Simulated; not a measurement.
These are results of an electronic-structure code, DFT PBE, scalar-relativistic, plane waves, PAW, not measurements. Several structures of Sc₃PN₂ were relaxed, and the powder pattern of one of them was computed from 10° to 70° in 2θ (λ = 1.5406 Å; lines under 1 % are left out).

Cu Kα1 powder pattern (kinematic, no thermal factors).
| 2θ (°) | relative intensity |
| --- | --- |
| 16.54 | 9 |
| 20.07 | 4 |
| 24.27 | 10 |
| 29.52 | 100 |
| 31.07 | 32 |
| 31.69 | 19 |
| 37.01 | 60 |
| 39.81 | 14 |
| 40.78 | 2 |
| 41.75 | 48 |
| 44.75 | 3 |
| 46.30 | 1 |
| 48.03 | 45 |
| 49.73 | 23 |
| 51.14 | 20 |
| 52.95 | 6 |
| 57.00 | 34 |
| 59.80 | 9 |
| 63.02 | 4 |
| 63.38 | 2 |
| 63.58 | 20 |
| 64.78 | 18 |
| 68.58 | 3 |
| 69.26 | 2 |

Question: Which structure gives it?
A.

Space group P6/mmm (No. 191). a = 5.870 Å, b = 5.870 Å, c = 2.916 Å, α = 90.00°, β = 90.00°, γ = 120.00°
```json
{"atom": "Sc", "site": "3g", "symmetry": "mmm", "x": "0.5000", "y": "0.5000", "z": "0.5000"}
{"atom": "P", "site": "1a", "symmetry": "6/mmm", "x": "0.0000", "y": "0.0000", "z": "0.0000"}
{"atom": "N", "site": "2c", "symmetry": "-6m2", "x": "0.6667", "y": "0.3333", "z": "0.0000"}
```

B.

Space group P-4m2 (No. 115). a = 3.354 Å, b = 3.354 Å, c = 8.625 Å, α = 90.00°, β = 90.00°, γ = 90.00°
```csv
atom,site,symmetry,x,y,z
Sc,1b,-4m2,0.5000,0.5000,0.0000
Sc,2g,2mm.,0.0000,0.5000,0.3797
P,1a,-4m2,0.0000,0.0000,0.0000
N,2g,2mm.,0.0000,0.5000,0.6184
```

C.

Space group Cmmm (No. 65). a = 4.854 Å, b = 10.709 Å, c = 3.664 Å, α = 90.00°, β = 90.00°, γ = 90.00°
```csv
atom,site,symmetry,x,y,z
Sc,2b,mmm,0.5000,0.0000,0.0000
Sc,4j,m2m,0.5000,0.3355,0.5000
P,2a,mmm,0.0000,0.0000,0.0000
N,4j,m2m,0.5000,0.1475,0.5000
```

Answer: C. Its strongest line, at 2θ = 29.52°, has d = λ/(2 sin θ) = 3.024 Å and is the (0 2 1) reflection of the conventional Cmmm cell with a = 4.854 Å, b = 10.709 Å, c = 3.664 Å. The others have their strongest lines at 35.3° (A); 39.4° (B).

The cells needn't be stable.
